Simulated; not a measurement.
An input:

```yaml
crystal:
  lattice:
    - [-1.5303739817, 1.5303739817, 1.5303739817]
    - [1.5303739817, -1.5303739817, 1.5303739817]
    - [1.5303739817, 1.5303739817, -1.5303739817]
  atoms:
    - { symbol: Ir, position: [0.0, 0.0, 0.0] }
hamiltonian:
  xc: lda
  pseudopotentials:
    kind: paw
    paw:
      Ir: "pseudopotentials/Ir.paw"
basis:
  ecutwfc: 420
  fft_grid_basis: typed
kpoints:
  mp_grid: { grid: [24, 24, 24], shift: [0, 0, 0] }
magnetization:
  spin_polarized: false
scf:
  occupations: { method: fermi_dirac, width: 0.1 }
```

Terminal output

```
Warning: the record states the generating functional pbe (its physics header spells it `PBE`), which answers neither for hamiltonian.xc's functional nor for the lda family's — results may be inconsistent (PPs are generated against a specific XC)
Engine: dft, aarch64-unknown-linux-gnu
Pseudopotentials: kind: paw
Pseudopotential: Ir, paw, valence charge 17, recommended cutoff 420 eV (normal) 
Functional definition: SPW92
  exchange = slater_x
  correlation = pw_c
Crystal: 1 atoms, lattice volume = 14.337 Å³
Basis set: ecut = 420 eV, 321 PW (Γ)
Bands: 13, of which v1, the nominal top of the filled ones, is band 9 counted from 1 (8 counted from 0)
Symmetry: 48 space group operations
Space group: Im-3m (ITA 229), of the structure as read, at distance tolerance 2.4e-5 Å
k-points: 413 of 13824
Non-local potential: Ir, projectors of the file, l = 0: 3, l = 1: 2, l = 2: 2, l = 3: 1
PAW form: soft (Blöchl's): semilocal exchange-correlation on the pseudo side does not see the compensation charge
PAW frozen core: Ir, regenerated for the run's functional, and the local potential with it (the file was generated under x = pbe(κ = 0.804, μ = 0.2195149727645171), c = pbe(β = 0.06672455060314922))
PAW one-centre angular grid: Ir, 590 points (default); XC on 64 Gauss nodes
Initial density: superposition of atomic densities (neutral atoms: chi_scale 0, normalization atom), corrected by the library's trained network
Initial wavefunctions: pseudopotential atomic-orbital guess
Functional: x = slater, c = lda
SCF iter   1: F=—  HF=-11662.734929 eV  |F-HF|=—  |Δ(HF+E_count)|=         —  Δρ=6.01e-3  dr2=1.53e-3  ethr=1.77e-3  ⟨swp⟩=5.0  Hψ=27261  notcnv=0
SCF iter   2: F=—  HF=-11662.734761 eV  |F-HF|=—  |Δ(HF+E_count)|=   1.68e-4  Δρ=2.96e-3  dr2=2.29e-4  ethr=9.02e-6  ⟨swp⟩=2.1  Hψ=10119  notcnv=0
SCF iter   3: F=—  HF=-11662.734842 eV  |F-HF|=—  |Δ(HF+E_count)|=   8.05e-5  Δρ=1.01e-3  dr2=3.44e-5  ethr=1.35e-6  ⟨swp⟩=1.9  Hψ=7156  notcnv=0
SCF iter   4: F=—  HF=-11662.734848 eV  |F-HF|=—  |Δ(HF+E_count)|=   6.85e-6  Δρ=7.06e-5  dr2=2.32e-7  ethr=2.02e-7  ⟨swp⟩=2.0  Hψ=8906  notcnv=0
iter 5 did not close the SCF: its close was put off for the readings that it lacked (scf_convergence_deferred on its scf_iter line)
SCF iter   5: F=-11662.734848 eV  HF=-11662.734848 eV  |F-HF|=7.75e-10  |Δ(HF+E_count)|=   4.71e-8  Δρ=6.80e-6  dr2=2.76e-9  ethr=1.37e-9  ⟨swp⟩=2.1  Hψ=6863  notcnv=0
SCF iter   6: F=-11662.734848 eV  HF=-11662.734848 eV  |F-HF|=1.84e-10  |Δ(HF+E_count)|=  7.09e-11  Δρ=2.01e-6  dr2=3.09e-10  ethr=1.62e-11  ⟨swp⟩=1.0  Hψ=15450  notcnv=0
SCF 1 converged in 6 iterations: F = -11662.734848 eV  dr2 = 3.09e-10
SCF converged after 6 iterations
Free energy (F): -11662.734848 eV
Harris-Foulkes:  -11662.734848 eV  (|F-HF|=1.84e-10)
Internal energy: -11662.661062 eV  (E = F + TS)
E sigma→0 (E₀):  -11662.697955 eV
Entropy (-TS):   -0.073786 eV (-73.786 meV/atom)
Fermi energy:    24.798303 eV
--- Per-component energies (eV) ---
  E_band       = -92.184183
  E_kinetic    = 624.918432
  E_local      = -1089.876823  (includes V_loc(G=0)·N_el)
  E_nonlocal   = 80.579654
  E_hartree    = 415.407669
  E_xc         = -266.430373
  E_vxc        = -299.891945  (∫ρ·V_xc dr)
  E_paw        = -8953.658182  (= ΣΔE_a)
  E_vpaw       = -238.729357  (= ΣTr[D̂ρ^β])
  E_aug_tail   = 0.000049  (compensation charges beyond the density's cutoff)
  E_ewald      = -2474.013091
  E_core_change = 0.411602  (= ΣΔE_core)
  E_smearing   = -0.073786  (= −TS)
  E_closure    = -0.000000  (closes the sum)
  Σ components = -11662.734848   (vs F -11662.734848, Δ=0.00e0)
```

Time and hardware: the run behind this needed 2 s of wall time on 2 threads of Arm Neoverse V1. The host was shared with other jobs. The program was a development build.
